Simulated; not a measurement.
**A strain series on Li₂O (antifluorite): uniaxial along x, other directions held**

Li₂O (antifluorite), relaxed with r2SCAN, then strained (uniaxial along x, other directions held; changes of length per length, axes as in the cell below) with the atoms relaxed again within the symmetry that is left. Space group Fm-3m (No. 225), cubic; a = 4.573 Å in the conventional setting, 7.97 Å³ an atom. Around O lie 8 Li at 1.98 Å; around Li lie 4 O at 1.98 Å. (Simulation; spin polarisation is off.)

```yaml
crystal:
  lattice:
    - [0.00000, 2.28637, 2.28637]
    - [2.28637, 0.00000, 2.28637]
    - [2.28637, 2.28637, 0.00000]
  atoms:
    - { symbol: O, position: [0.00000, 0.00000, 0.00000] }
    - { symbol: Li, position: [0.25000, 0.25000, 0.25000] }
    - { symbol: Li, position: [0.75000, 0.75000, 0.75000] }
```

Gaps are the least over each mesh (PBE 10×10×10, r2SCAN 10×10×10, HSE06 6×6×6 when unstrained) and the special points, which keep their unstrained names; stress is the change from the unstrained cell, compression positive.

```
strain (%)  gap, PBE (eV)  gap, r2SCAN (eV)  gap, HSE06 (eV)  edges, HSE06  stress along the strain, r2SCAN (GPa)  energy rise, r2SCAN (meV/atom)
     -2.78          4.990             5.711            6.602         Γ → X                                  +6.31                             4.3
     -1.07          5.027             5.745            6.634         Γ → X                                  +2.37                             0.6
       0.0          5.050             5.767            6.654         Γ → X                                   0.00                             0.0
     +3.95          4.894             5.602            6.479         Γ → X                                  -8.21                             8.2
```

Question: Estimate the row for a strain of -0.5 %.

Answer:
```
strain (%)  gap, PBE (eV)  gap, r2SCAN (eV)  gap, HSE06 (eV)  edges, HSE06  stress along the strain, r2SCAN (GPa)  energy rise, r2SCAN (meV/atom)
      -0.5          5.039             5.757            6.644         Γ → X                                  +1.10                             0.1
```

Between zero and the nearest strains the slope of the HSE06 gap against strain is +0.019 eV per percent for negative and -0.044 for positive strain; it falls either way, as happens when edge states split or other valleys take over.

The meshes of the hybrids are coarse, so their gaps aren't converged to the digits shown.

Wall times with 3 atoms in the input: PBE single point (5 runs), 0.5 to 1.7 s each; r2SCAN single point (5 runs), 1 to 3.1 s each; HSE06 single point (5 runs), 8.4 to 34 s each. They ran on 2 to 4 threads (processor not recorded). This isn't a like-for-like benchmark. The program was a development build.
